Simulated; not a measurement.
zincblende-structured WP

Method: PBE, scalar-relativistic; no spin polarisation; PAW, 420 eV, Γ-centred 12×12×12 mesh, 0.05 eV Gaussian smearing; PAW files: the program's generated set soft_2.

```cif
data_structure
_symmetry_space_group_name_H-M 'F-43m'
_symmetry_Int_Tables_number 216
_cell_length_a 5.4221
_cell_length_b 5.4221
_cell_length_c 5.4221
_cell_angle_alpha 90.000
_cell_angle_beta 90.000
_cell_angle_gamma 90.000
_cell_volume 159.41
loop_
_atom_site_label
_atom_site_type_symbol
_atom_site_symmetry_multiplicity
_atom_site_Wyckoff_symbol
_atom_site_fract_x
_atom_site_fract_y
_atom_site_fract_z
_atom_site_occupancy
W1 W 4 a 0.00000 0.00000 0.00000 1
P1 P 4 d 0.25000 0.25000 0.75000 1
```

This is a trial structure; measured cells of the compound in the Crystallography Open Database are in space group Pnma.

The cell above was scaled in volume, its shape and atoms being fixed by the lattice's symmetry. Energies are counted from the cell above.

The cell is relaxed to zero pressure at this level.

| V (Å³/atom) | ΔE (meV/atom) | P from the stress (GPa) |
| --- | --- | --- |
| 18.830 | 30.18 | 9.25 |
| 19.129 | 15.56 | 6.47 |
| 19.527 | 3.77 | 3.08 |
| 19.926 | 0.00 | 0.03 |
| 20.324 | 3.46 | -2.72 |
| 20.723 | 13.43 | -5.20 |
| 21.321 | 39.20 | -8.47 |
| 21.918 | 76.22 | -11.25 |

Task: Do the energies and the pressures agree? Compare −ΔE/ΔV between neighbouring points (1 meV/Å³ = 0.1602 GPa) with the mean of their pressures.

Result: 
| interval (Å³/atom) | −ΔE/ΔV (GPa) | mean P (GPa) |
| --- | --- | --- |
| 18.83 to 19.13 | 7.8 | 7.9 |
| 19.13 to 19.53 | 4.7 | 4.8 |
| 19.53 to 19.93 | 1.5 | 1.6 |
| 19.93 to 20.32 | -1.4 | -1.3 |
| 20.32 to 20.72 | -4.0 | -4.0 |
| 20.72 to 21.32 | -6.9 | -6.8 |
| 21.32 to 21.92 | -9.9 | -9.9 |
They differ by 0.07 GPa at most.

Task: What do the two routes give for V0, B0 and B0′?

Result: A third-order Birch–Murnaghan fit of the energies: V0 = 19.93 Å³/atom, B0 = 145 GPa, B0′ = 4.2. A polynomial of P in ln V, with B = −dP/d ln V at P = 0: V0 = 19.93 Å³/atom, B0 = 145 GPa, B0′ = 4.2.

B0·V0 = 145.0 GPa × 19.93 Å³ = 18.04 eV/atom sets the scale: near the minimum ΔE ≈ ½ B0 V0 x², with x = V/V0 − 1, and a pressure of 1.5 GPa squeezes the volume by about 1 %. At the ends of the curve: x = −5.5 % predicts 27.3 meV/atom and the run gives 30.2; x = +10.0 % predicts 90.1 meV/atom and the run gives 76.2. Compression costs more and expansion less than the parabola says, since the crystal stiffens as it shrinks; B0′ measures that.

These numbers lack spin–orbit coupling. The cell is a metal with an odd number of electrons, and spin polarisation wasn't tried.

Run times: 8 of the runs behind this (PBE single point; inputs of 2 atoms) took 1.6 to 17 s of wall time each (median 1.9 s), on 2 threads of Arm Neoverse V2. Launch command: `dft run input.yaml --threads 2 --pin off --max-ram 2662MiB --backend cpu --events-out ev --progress --plain --runs-dir out`. The hosts were shared with other jobs. The program was a development build.
